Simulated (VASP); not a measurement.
# VASP inputs for Na₂S (strained antifluorite)

INCAR

```
IBRION = -1
EDIFF = 1E-7
GGA = PE
LWAVE = .FALSE.
PREC = Accurate
LASPH = .TRUE.
ISIF = 2
LREAL = .FALSE.
SIGMA = 0.02
ENCUT = 520
LCHARG = .FALSE.
NSW = 0
NELM = 120
NBANDS = 17
ISMEAR = -1
```

KPOINTS

```
KPOINTS created by Atomic Simulation Environment
0
Gamma
8 8 8
0 0 0
```

KPOINTS_OPT

```
special points
6
Reciprocal
0.0000000000 0.0000000000 0.0000000000 1
0.5000000000 0.0000000000 0.5000000000 1
0.6250000000 0.2500000000 0.6250000000 1
0.3750000000 0.3750000000 0.7500000000 1
0.5000000000 0.5000000000 0.5000000000 1
0.5000000000 0.2500000000 0.7500000000 1
```

POSCAR

```
S  Na
 1.0000000000000000
     0.1206680295000000    3.3761004802999999    3.3761004802999999
     3.3761004802999999    0.1206680295000000    3.3761004802999999
     3.3761004802999999    3.3761004802999999    0.1206680295000000
 S   Na
   1   2
Cartesian
  0.0000000000000000 -0.0000000000000000  0.0000000000000000
  1.7104699493121949  1.7104699493121949  1.7104699493121949
  5.1623990407878040  5.1623990407878040  5.1623990407878040
```

VASP ran with the recommended PBE PAW datasets (20 valence electrons in the cell).

Problem. Estimate the main results of this run.

Solution. gap between bands v and c 2.29 eV; least direct gap 2.29 eV; pressure -0.7 GPa.

Band v is the last that the valence electrons fill when counted band by band, and c is the next. Levels in eV from the top of v:

```tsv
point	v−1	v	c	c+1
Γ	0.00	0.00	2.29	7.19
X	-0.55	-0.42	3.77	5.85
K	-0.96	-0.32	4.47	6.17
L	-0.10	-0.10	4.67	6.12
W	-0.99	-0.60	4.70	6.87
```

Timing: the PBE single point behind this (3 atoms in its input) needed 43 s on one MPI rank of Intel Xeon 6975P-C. Command: `mpirun -np 1 vasp_std`. The host was shared, so the time is rough.
